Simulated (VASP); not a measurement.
# TiN in VASP: relaxation of the atoms with PBE

Aim: the relaxation of the atoms of TiN with PBE.

All numbers are computed with VASP 6.6.1; they aren't measurements. Logs are shortened: lines on timing, memory, paths and dates and some standing lists are left out, and cuts for length are marked.

## Step 1: Starting point

The cell holds a slab with vacuum, 18 atoms: a = 4.240 Å, b = 2.998 Å, c = 25.993 Å, α = 90.00°, β = 90.00°, γ = 90.00°.

The cell was built by a generator and needn't be a form met in nature.

## Step 2: Relaxation of the atoms, PBE

INCAR reads:

```
SYSTEM = TiN
ALGO = Normal
EDIFF = 1E-6
EDIFFG = -0.01
ENCUT = 520
GGA = PE
IBRION = 2
ISIF = 2
ISMEAR = 1
KPAR = 4
LASPH = .TRUE.
LCHARG = .FALSE.
LREAL = .FALSE.
LWAVE = .FALSE.
NELM = 60
NSW = 60
PREC = Accurate
SIGMA = 0.1
```

KPOINTS reads:

```
k-points
0
G
  8 11 1
  0 0 0
```

POSCAR reads:

```
TiN
1.0
    4.2400000000      0.0000000000      0.0000000000
    0.0000000000      2.9981327522      0.0000000000
    0.0000000000      0.0000000000     25.9925310089
Ti N
9 9
Direct
    0.0000000000      0.0000000000      0.2693081331
    0.5000000000      0.5000000000      0.3269810998
    0.0000000000      0.0000000000      0.3846540665
    0.5000000000      0.5000000000      0.4423270333
    0.0000000000      0.0000000000      0.5000000000
    0.5000000000      0.5000000000      0.5576729667
    0.0000000000      0.0000000000      0.6153459335
    0.5000000000      0.5000000000      0.6730189002
    0.0000000000      0.0000000000      0.7306918669
    0.5000000000      0.0000000000      0.2693081331
    0.0000000000      0.5000000000      0.3269810998
    0.5000000000      0.0000000000      0.3846540665
    0.0000000000      0.5000000000      0.4423270333
    0.5000000000      0.0000000000      0.5000000000
    0.0000000000      0.5000000000      0.5576729667
    0.5000000000      0.0000000000      0.6153459335
    0.0000000000      0.5000000000      0.6730189002
    0.5000000000      0.0000000000      0.7306918669
```

Potentials or basis: VASP PAW PBE potentials, release 64 (Ti_sv, N).

Started as:

```sh
$ cat potpaw_PBE.64/Ti_sv/POTCAR potpaw_PBE.64/N/POTCAR > POTCAR
$ mpirun -np 4 vasp_std > vasp.out
```

OUTCAR:

```text
SYSTEM = TiN
   EDIFF = 1E-6
   EDIFFG = -0.01
   ENCUT = 520
   GGA = PE
   IBRION = 2
   ISIF = 2
   ISMEAR = 1
   LASPH = .TRUE.
   LREAL = .FALSE.
   NELM = 60
   NSW = 60
   PREC = Accurate

 ion  position               nearest neighbor table
   1  0.000  0.000  0.269-  11 2.12  11 2.12  10 2.12  10 2.12
   2  0.500  0.500  0.327-  12 2.12  12 2.12  10 2.12  10 2.12  11 2.12  11 2.12
   3  0.000  0.000  0.385-  11 2.12  11 2.12  12 2.12  12 2.12  13 2.12  13 2.12
   4  0.500  0.500  0.442-  14 2.12  14 2.12  13 2.12  13 2.12  12 2.12  12 2.12
   5  0.000  0.000  0.500-  13 2.12  15 2.12  13 2.12  15 2.12  14 2.12  14 2.12
   6  0.500  0.500  0.558-  14 2.12  14 2.12  15 2.12  15 2.12  16 2.12  16 2.12
   7  0.000  0.000  0.615-  17 2.12  17 2.12  16 2.12  16 2.12  15 2.12  15 2.12
   8  0.500  0.500  0.673-  16 2.12  16 2.12  18 2.12  18 2.12  17 2.12  17 2.12
   9  0.000  0.000  0.731-  17 2.12  17 2.12  18 2.12  18 2.12
  10  0.500  0.000  0.269-   2 2.12   2 2.12   1 2.12   1 2.12
  11  0.000  0.500  0.327-   3 2.12   3 2.12   1 2.12   1 2.12   2 2.12   2 2.12
  12  0.500  0.000  0.385-   2 2.12   2 2.12   3 2.12   3 2.12   4 2.12   4 2.12
  13  0.000  0.500  0.442-   5 2.12   5 2.12   4 2.12   4 2.12   3 2.12   3 2.12
  14  0.500  0.000  0.500-   4 2.12   6 2.12   4 2.12   6 2.12   5 2.12   5 2.12
  15  0.000  0.500  0.558-   5 2.12   5 2.12   6 2.12   6 2.12   7 2.12   7 2.12
  16  0.500  0.000  0.615-   8 2.12   8 2.12   7 2.12   7 2.12   6 2.12   6 2.12
  17  0.000  0.500  0.673-   7 2.12   7 2.12   9 2.12   9 2.12   8 2.12   8 2.12
  18  0.500  0.000  0.731-   8 2.12   8 2.12   9 2.12   9 2.12

  LATTYP: Found a simple orthorhombic cell.
 ALAT       =     2.9981327522
 B/A-ratio  =     1.4142135624
 C/A-ratio  =     8.6695730834

  Lattice vectors:

 A1 = (   0.0000000000,  -2.9981327522,   0.0000000000)
 A2 = (   4.2400000000,   0.0000000000,   0.0000000000)
 A3 = (   0.0000000000,   0.0000000000,  25.9925310089)

Analysis of symmetry for initial positions (statically):
=====================================================================
 Subroutine PRICEL returns:
 Original cell was already a primitive cell.

 Routine SETGRP: Setting up the symmetry group for a
 simple orthorhombic supercell.

 Subroutine GETGRP returns: Found  8 space group operations
 (whereof  8 operations were pure point group operations)
 out of a pool of  8 trial point group operations.

The static configuration has the point symmetry D_2h.

Analysis of symmetry for dynamics (positions and initial velocities):
=====================================================================
 Subroutine PRICEL returns:
 Original cell was already a primitive cell.

 Routine SETGRP: Setting up the symmetry group for a
 simple orthorhombic supercell.

 Subroutine GETGRP returns: Found  8 space group operations
 (whereof  8 operations were pure point group operations)
 out of a pool of  8 trial point group operations.

The dynamic configuration has the point symmetry D_2h.

 Subroutine INISYM returns: Found  8 space group operations
 (whereof  8 operations are pure point group operations),
 and found     1 'primitive' translations

----------------------------------------------------------------------------------------

                                     Primitive cell

  volume of cell :     330.4192

  direct lattice vectors                    reciprocal lattice vectors
     4.240000000  0.000000000  0.000000000     0.235849057  0.000000000  0.000000000
     0.000000000  2.998132752  0.000000000     0.000000000  0.333540935  0.000000000
     0.000000000  0.000000000 25.992531009     0.000000000  0.000000000  0.038472590

  length of vectors
     4.240000000  2.998132752 25.992531009     0.235849057  0.333540935  0.038472590

  position of ions in fractional coordinates (direct lattice)
     0.000000000  0.000000000  0.269308133
     0.500000000  0.500000000  0.326981100
     0.000000000  0.000000000  0.384654066
     0.500000000  0.500000000  0.442327033
     0.000000000  0.000000000  0.500000000
     0.500000000  0.500000000  0.557672967
[... 10 lines left out ...]
     0.000000000  0.500000000  0.673018900
     0.500000000  0.000000000  0.730691867

  ion indices of the primitive-cell ions
   primitive index   ion index
                 1           1
                 2           2
                 3           3
                 4           4
                 5           5
                 6           6
[... 10 lines left out ...]
                17          17
                18          18

----------------------------------------------------------------------------------------

 KPOINTS: k-points

Automatic generation of k-mesh.
 Grid dimensions read from file:
 generate k-points for:    8   11    1

 Generating k-lattice:

  Cartesian coordinates                     Fractional coordinates (reciprocal lattice)
     0.029481132  0.000000000  0.000000000     0.125000000  0.000000000  0.000000000
     0.000000000  0.030321903  0.000000000     0.000000000  0.090909091  0.000000000
     0.000000000  0.000000000  0.038472590     0.000000000  0.000000000  1.000000000

  Length of vectors
     0.029481132  0.030321903  0.038472590

  Shift w.r.t. Gamma in fractional coordinates (k-lattice)
     0.000000000  0.000000000  0.000000000

 Subroutine IBZKPT returns following result:
 ===========================================

 Found     30 irreducible k-points:

 Following reciprocal coordinates:
            Coordinates               Weight
  0.000000  0.000000  0.000000      1.000000
  0.125000  0.000000  0.000000      2.000000
  0.250000  0.000000  0.000000      2.000000
  0.375000  0.000000  0.000000      2.000000
  0.500000  0.000000  0.000000      1.000000
  0.000000  0.090909  0.000000      2.000000
[... 16 lines left out ...]
  0.250000  0.363636  0.000000      4.000000
  0.375000  0.363636  0.000000      4.000000
 [... further k-points ...]
   k-points           NKPTS =     30   k-points in BZ     NKDIM =     30   number of bands    NBANDS=     91
   number of dos      NEDOS =    301   number of ions     NIONS =     18
   total plane-waves  NPLWV = 150528
   dimension x,y,z NGX =    32 NGY =   24 NGZ =  196
   dimension x,y,z NGXF=    64 NGYF=   48 NGZF=  392
   ions per type =               9   9
   NGX,Y,Z   is equivalent  to a cutoff of  12.55, 13.31, 12.54 a.u.
   NGXF,Y,Z  is equivalent  to a cutoff of  25.09, 26.62, 25.07 a.u.
 SYSTEM =  TiN
   PREC   = accura    normal or accurate (medium, high low for compatibility)
   ISTART =      0    job   : 0-new  1-cont  2-samecut
   ICHARG =      2    charge: 1-file 2-atom 10-const
   ISPIN  =      1    spin polarized calculation?
   LNONCOLLINEAR =      F non collinear calculations
   LSORBIT =      F    spin-orbit coupling
   LASPH  =      T    aspherical Exc in radial PAW
   ENCUT  =  520.0 eV  38.22 Ry    6.18 a.u.   7.88  5.57 48.33*2*pi/ulx,y,z
   NELM   =     60;   NELMIN=  2; NELMDL= -5     # of ELM steps
   EDIFF  = 0.1E-05   stopping-criterion for ELM
   LREAL  =      F    real-space projection
   EDIFFG = -.1E-01   stopping-criterion for IOM
   NSW    =     60    number of steps for IOM
   IBRION =      2    ionic relax: 0-MD 1-quasi-New 2-CG
   NFREE  =      1    steps in history (QN), initial steepest desc. (CG)
   ISIF   =      2    stress and relaxation
   ISYM   =      2    0-nonsym 1-usesym 2-fastsym
   POTIM  = 0.5000    time-step for ionic-motion
   TEBEG  =    0.0;   TEEND  =   0.0 temperature during run
   PSTRESS=    0.0 pullay stress
   NELECT =     153.0000    total number of electrons
   NUPDOWN=      -1.0000    fix difference up-down
   EMIN   =  10.00;   EMAX   =-10.00  energy-range for DOS
[... 5 lines left out ...]
     AMIX     =   0.40;   BMIX     =  1.00
     AMIX_MAG =   1.60;   BMIX_MAG =  1.00
  volume/ion in A,a.u.               =      18.36       123.88
  Fermi-wavevector in a.u.,A,eV,Ry     =   1.266534  2.393402 21.825222  1.604109
  Thomas-Fermi vector in A             =   2.399730
   LORBIT       =      0    0 simple, 1 ext, 2 COOP (PROOUT), +10 PAW based schemes
   GGA     = PE    functional components
   LHFCALC =     F    Hartree Fock is set to
   AEXX    =    0.0000 exact exchange contribution
   IVDW    =     0    specifies the selected vdW correction
   LEPSILON=     F    determine dielectric tensor
   LRPA    =     F    only Hartree local field effects (RPA)
 conjugate gradient relaxation of ions
 non-spin polarized calculation
 Methfessel and Paxton  Order N= 1 SIGMA  =   0.10
  energy-cutoff  :      520.00
  volume of cell :      330.42
 maximum number of plane-waves:      8956
 NGX is ok and might be reduce to    32
   NGX = 15   NGY = 11   NGZ = 97

--------------------------------------- Ionic step        1  -------------------------------------------

 number of electron     152.9999951 magnetization

 Free energy of the ion-electron system (eV)
  ---------------------------------------------------
  ext. energy  EPLUGINS =         0.00000000
  ---------------------------------------------------
  free energy    TOTEN  =      -171.90506252 eV

  energy without entropy =     -171.90504651  energy(sigma->0) =     -171.90505719

------------------------ aborting loop because EDIFF is reached ----------------------------------------

  FORCE on cell =-STRESS in cart. coord.  units (eV):
  Direction    XX          YY          ZZ          XY          YZ          ZX
  --------------------------------------------------------------------------------------
  -------------------------------------------------------------------------------------
  Total      -11.6441355      1.4061049     -4.9259807     -0.0000000      0.0000000      0.0000000
  in kB      -56.4615177      6.8180944    -23.8857016     -0.0000000      0.0000000      0.0000000
  external PRESSURE =     -24.5097083 kB  Pullay stress =       0.0000000 kB
[... 137 lines left out ...]
  FREE ENERGIE OF THE ION-ELECTRON SYSTEM (eV)
  ---------------------------------------------------
  free  energy   TOTEN  =      -172.5339142824 eV

  energy  without entropy=     -172.5366743804  energy(sigma->0) =     -172.53483432

[... ionic steps 4 to 8 ...]

--------------------------------------- Ionic step        9  -------------------------------------------

 number of electron     152.9999950 magnetization

------------------------ aborting loop because EDIFF is reached ----------------------------------------

  FORCE on cell =-STRESS in cart. coord.  units (eV):
  Direction    XX          YY          ZZ          XY          YZ          ZX
  --------------------------------------------------------------------------------------
  -------------------------------------------------------------------------------------
  Total       -8.9989683      7.4725078     -0.4666043     -0.0000000      0.0000000      0.0000000
  in kB      -43.6353054     36.2336155     -2.2625283     -0.0000000      0.0000000      0.0000000
  external PRESSURE =      -3.2214061 kB  Pullay stress =       0.0000000 kB
[... 89 lines left out ...]
  energy  without entropy=     -172.5654856088  energy(sigma->0) =     -172.56392653

--------------------------------------- Ionic step       11  -------------------------------------------

 number of electron     152.9999951 magnetization

 Free energy of the ion-electron system (eV)
  ---------------------------------------------------
  ext. energy  EPLUGINS =         0.00000000
  ---------------------------------------------------
  free energy    TOTEN  =      -172.56317892 eV

  energy without entropy =     -172.56552471  energy(sigma->0) =     -172.56396085

 E-fermi :   4.3708     XC(G=0):  -7.4774

 val. band max:        4.3682717527   @ k =   0.1250   0.0000   0.0000
 cond. band min:       4.3748135503   @ k =   0.0000   0.0909   0.0000
 fundamental gap:      0.0065417976
 Fermi energy:         4.3708188238

 k-point     1 :       0.0000    0.0000    0.0000
  band No.  band energies     occupation
      1     -53.5332      2.00000
      2     -53.4261      2.00000
      3     -53.4179      2.00000
      4     -53.3185      2.00000
      5     -53.3172      2.00000
      6     -53.2083      2.00000
[... 2173 lines left out ...]
     87       6.0635     -0.00000
     88       6.1159     -0.00000

 [... further k-points ...]

 [bands above 88 left out]

------------------------ aborting loop because EDIFF is reached ----------------------------------------

  FORCE on cell =-STRESS in cart. coord.  units (eV):
  Direction    XX          YY          ZZ          XY          YZ          ZX
  --------------------------------------------------------------------------------------
  -------------------------------------------------------------------------------------
  Total       -8.9919404      7.4833352     -0.4511911      0.0000000      0.0000000      0.0000000
  in kB      -43.6012274     36.2861167     -2.1877911      0.0000000      0.0000000      0.0000000
  external PRESSURE =      -3.1676339 kB  Pullay stress =       0.0000000 kB
[... 33 lines left out ...]
  FREE ENERGIE OF THE ION-ELECTRON SYSTEM (eV)
  ---------------------------------------------------
  free  energy   TOTEN  =      -172.5631789218 eV

  energy  without entropy=     -172.5655247060  energy(sigma->0) =     -172.56396085

 reached required accuracy - stopping structural energy minimisation
```

It took 60 min on 4 MPI ranks of Intel Xeon Platinum 8259CL at 2.50GHz (Skylake/Cascade Lake), shared host; peak memory 0.87 GiB.

Results:

```yaml
Free_energy: -172.5632 eV
Energy_gained_by_relaxing: 36.6 meV/atom
Ionic_steps: 11
Largest_force_after_relaxing: 0.008 eV/Å
Band_gap_on_the_k_mesh: none (metal or under the smearing width)
```

Forces on the atoms (eV/Å):
```
Ti   0.000  0.000  0.004
Ti   0.000  0.000  0.004
Ti   0.000  0.000  0.004
Ti   0.000  0.000  0.004
Ti   0.000  0.000  0.000
Ti   0.000  0.000 -0.004
Ti   0.000  0.000 -0.004
Ti   0.000  0.000 -0.004
Ti   0.000  0.000 -0.004
N    0.000  0.000  0.008
N    0.000  0.000  0.003
N    0.000  0.000  0.006
N    0.000  0.000  0.002
N    0.000  0.000  0.000
N    0.000  0.000 -0.002
N    0.000  0.000 -0.006
N    0.000  0.000 -0.003
N    0.000  0.000 -0.008
```

The path:
| step | energy change (eV) | largest force (eV/Å) | pressure (GPa) |
| --- | --- | --- | --- |
| 1 | 0.0000 | 2.2540 | -2.45 |
| 2 | -0.5790 | 0.7871 | -1.20 |
| 3 | -0.6289 | 0.4647 | -0.53 |
| 4 | -0.6289 | 0.4193 | -0.59 |
| 5 | -0.6550 | 0.0995 | -0.43 |
| 6 | -0.6561 | 0.1264 | -0.38 |
| 7 | -0.6578 | 0.0354 | -0.31 |
| 8 | -0.6579 | 0.0385 | -0.30 |
| 9 | -0.6581 | 0.0125 | -0.32 |
| 10 | -0.6581 | 0.0128 | -0.33 |
| 11 | -0.6581 | 0.0083 | -0.32 |

Final structure:
```cif
data_structure
_symmetry_space_group_name_H-M 'P 1'
_symmetry_Int_Tables_number 1
_cell_length_a 4.2400
_cell_length_b 2.9981
_cell_length_c 25.9925
_cell_angle_alpha 90.000
_cell_angle_beta 90.000
_cell_angle_gamma 90.000
_cell_volume 330.42
loop_
_atom_site_label
_atom_site_type_symbol
_atom_site_fract_x
_atom_site_fract_y
_atom_site_fract_z
_atom_site_occupancy
Ti1 Ti 0.00000 0.00000 0.27539 1
Ti2 Ti 0.50000 0.50000 0.32240 1
Ti3 Ti 0.00000 0.00000 0.38362 1
Ti4 Ti 0.50000 0.50000 0.44318 1
Ti5 Ti 0.00000 0.00000 0.50000 1
Ti6 Ti 0.50000 0.50000 0.55682 1
Ti7 Ti 0.00000 0.00000 0.61638 1
Ti8 Ti 0.50000 0.50000 0.67760 1
Ti9 Ti 0.00000 0.00000 0.72461 1
N1 N 0.50000 0.00000 0.26961 1
N2 N 0.00000 0.50000 0.32544 1
N3 N 0.50000 0.00000 0.38470 1
N4 N 0.00000 0.50000 0.44208 1
N5 N 0.50000 0.00000 0.50000 1
N6 N 0.00000 0.50000 0.55792 1
N7 N 0.50000 0.00000 0.61530 1
N8 N 0.00000 0.50000 0.67456 1
N9 N 0.50000 0.00000 0.73039 1
```
